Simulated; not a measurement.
Suppose Na2GaCl3 takes space group P4/mmm (No. 123), with Na on 2g; Ga on 1a; Cl on 2h and 1d. Recipe of this trial structure of Na2GaCl3: species swapped into a database cell of Pr3MgAl2, with Cl on the Pr sites, Ga on the Mg sites and Na on the Al sites.

Theory: DFT PBE, scalar-relativistic, plane waves, PAW. Cutoff 420 eV, Γ-centred mesh, Gaussian smearing, no spin polarisation.

Energies over the elements count from the elements' standard structures at the same level (Cl₂ as a molecule), with no fitted energy shifts.

Question: Give the relaxed lattice parameters and positions.

Answer:

Space group P4/mmm (No. 123). a = 3.548 Å, b = 3.548 Å, c = 10.779 Å, α = 90.00°, β = 90.00°, γ = 90.00°
```json
{"atom": "Na", "site": "2g", "symmetry": "4mm", "x": "0.0000", "y": "0.0000", "z": "0.3367"}
{"atom": "Ga", "site": "1a", "symmetry": "4/mmm", "x": "0.0000", "y": "0.0000", "z": "0.0000"}
{"atom": "Cl", "site": "2h", "symmetry": "4mm", "x": "0.5000", "y": "0.5000", "z": "0.1776"}
{"atom": "Cl", "site": "1d", "symmetry": "4/mmm", "x": "0.5000", "y": "0.5000", "z": "0.5000"}
```

Around Na lie 8 Cl at 3.04–3.06 Å, 5 Na at 3.52–3.55 Å and 1 Ga at 3.63 Å; Ga has 8 Cl at 3.16 Å, 4 Ga at 3.55 Å and 2 Na at 3.63 Å; around Cl on a site of symmetry 4mm lie 4 Na at 3.04 Å, 4 Ga at 3.16 Å, 5 Cl at 3.48–3.55 Å and 1 Cl at 3.83 Å; around Cl on a site of symmetry 4/mmm lie 8 Na at 3.06 Å and 6 Cl at 3.48–3.55 Å. Another local minimum with the same sites may exist.

Question: Where does its energy lie, and is it a metal?

Answer: The energy over the elements is −1.343 eV/atom. The gap on the 6×6×2 mesh of the 6-atom cell is 2.97 eV.

The last run used Gaussian smearing of 0.02 eV. Kohn–Sham gaps at this level usually fall short of measured ones. A later test with randomly moved atoms led to a structure 96 meV/atom lower, so this end is a saddle point or a shallow minimum. Another cell of the same search, in Immm, lies 118 meV/atom lower, so this cell isn't the stable form at this level.

Cost: 3 of the runs behind this (PBE cell relaxation; inputs of 6 atoms) took 6.8 to 96 s of wall time each, on one thread of Arm Neoverse V1. Launch command: `dft run input.yaml --threads 1 --pin off --max-ram 2560MiB --backend cpu --events-out ev --progress --plain --runs-dir out`. The hosts were shared with other jobs. The program was a development build.
